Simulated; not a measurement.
The calculation used DFT PBE, scalar-relativistic, plane waves, PAW. Settings: cutoff 420 eV, Γ-centred meshes spaced at most about 0.3 Å⁻¹, and about 0.25 Å⁻¹ or finer for metals (2π included), Gaussian smearing. No spin polarisation.

Each guess is relaxed in cell and atoms at zero pressure, on a coarse mesh first where it starts far from rest and then on a converged one. The steps can't lower the symmetry of the start, but it can rise. Energies are static (0 K, no zero-point motion).

Two unrelaxed guesses for ZrP₃Os:

A.

```yaml
crystal:
  lattice:
    - [3.89806, 0.00000, 0.00000]
    - [0.00000, 3.89806, 0.00000]
    - [0.00000, 0.00000, 7.44630]
  atoms:
    - { symbol: Zr, position: [0.00000, 0.00000, 0.50000] }
    - { symbol: P, position: [0.50000, 0.50000, 0.72646] }
    - { symbol: P, position: [0.50000, 0.50000, 0.27353] }
    - { symbol: P, position: [0.50000, 0.50000, 0.00000] }
    - { symbol: Os, position: [0.50000, 0.50000, 0.50000] }
```

B.

```yaml
crystal:
  lattice:
    - [4.48012, 0.00000, 0.00000]
    - [0.00000, 4.48012, 0.00000]
    - [0.00000, 0.00000, 4.58537]
  atoms:
    - { symbol: Zr, position: [0.00000, 0.00000, 0.00460] }
    - { symbol: P, position: [0.00000, 0.00000, 0.47900] }
    - { symbol: P, position: [0.50000, 0.00000, 0.95071] }
    - { symbol: P, position: [0.00000, 0.50000, 0.95071] }
    - { symbol: Os, position: [0.50000, 0.50000, 0.55898] }
```

Question: Where do they end, and which end is lower?

Answer: B ends lower, by 0.32 eV/atom. A: P4/mmm at 22.6 Å³/atom → P4/mmm at 25.2 Å³/atom; B: P4mm at 18.4 Å³/atom → P4mm at 18.9 Å³/atom. Counting P atoms around Os and Zr (those within 1.25 times the shortest such distance or 1.15 times the sum of covalent radii; the shortest distance is added where it is long for a bond), the end of A has Zr 8 from 3.5 Å, Os 2 and the end of B has Zr 6, Os 4. The end of A holds P–P units of three or more atoms (shortest 2.15 Å); the end of B holds P–P nets (shortest 2.38 Å). End of A. Conventional cell: a = 3.787 Å, c = 8.799 Å. Zr is surrounded by 4 Os at 2.68 Å and 8 P at 3.49 Å; around P on a site of symmetry 4mm lie 1 P at 2.15 Å and 1 Os at 2.25 Å; Os is surrounded by 2 P at 2.25 Å and 4 Zr at 2.68 Å; 1 more site not described. End of B. Conventional cell: a = 4.276 Å, c = 5.161 Å. Zr is surrounded by 6 P at 2.52–2.66 Å; P on a site of symmetry 4mm is surrounded by 4 P at 2.38 Å, 2 Zr at 2.52–2.64 Å and 4 Os at 3.02 Å; around Os lie 4 P at 2.40 Å and 4 P at 3.02 Å; 1 more site not described.

Ends held by symmetry can be saddle points. Even the lowest of the cells shown lies +0.25 eV/atom against the elements. Spin–orbit coupling, which can matter for Os, is left out. Some candidate types were left out of the draw beforehand, so a known form may be missing.
